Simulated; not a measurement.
Method: DFT PBE, scalar-relativistic, plane waves, PAW. All cells share a 420 eV cutoff and Γ-centred k meshes spaced at most about 0.3 Å⁻¹ (about 0.25 or finer for metals, 2π included). No spin polarisation.

Temperature and zero-point effects are left out.

Two forms of TeO5 were relaxed alike.

A.

```
Te O
1.0
     2.86555    1.65442    2.39769
    -2.86555    1.65442    2.39769
     0.00000   -3.30885    2.39769
Te O
1 5
Direct
  0.00000 0.00000 0.00000
  0.41771 0.41771 0.41771
  0.58229 0.58229 0.58229
  0.50000 0.00000 0.00000
  0.00000 0.50000 0.00000
  0.00000 0.00000 0.50000
```

B.

```
Te O
1.0
     4.13641    0.00000    0.00000
     0.00000    4.13641    0.00000
     0.00000    0.00000    3.99620
Te O
1 5
Direct
  0.00000 0.00000 0.00000
  0.50000 0.50000 0.64834
  0.50000 0.50000 0.35166
  0.50000 0.00000 0.00000
  0.00000 0.50000 0.00000
  0.00000 0.00000 0.50000
```

Question: Which would you expect to be lower, and how large is the difference?

Answer: B is lower, by 35 meV/atom. A has space group R-3m (No. 166), 11.4 Å³/atom and no gap on its mesh; B has space group P4/mmm (No. 123), 11.4 Å³/atom and no gap. Counting O atoms around Te (those within 1.25 times the shortest such distance or 1.15 times the sum of covalent radii, 1.27 where that leaves under three), A and B both have Te 6. A and B both hold O–O pairs. Both come from invented guesses. The lowest form computed isn't among them: it has space group P-31m (No. 162), 19.9 Å³/atom and lies 299 meV/atom below the best shown.

Spin–orbit coupling, which can matter for Te, is left out. Cells relaxed within their symmetry can be saddle points. Some structure types and database cells were kept out of the candidates from the start, so a known form may be missing.
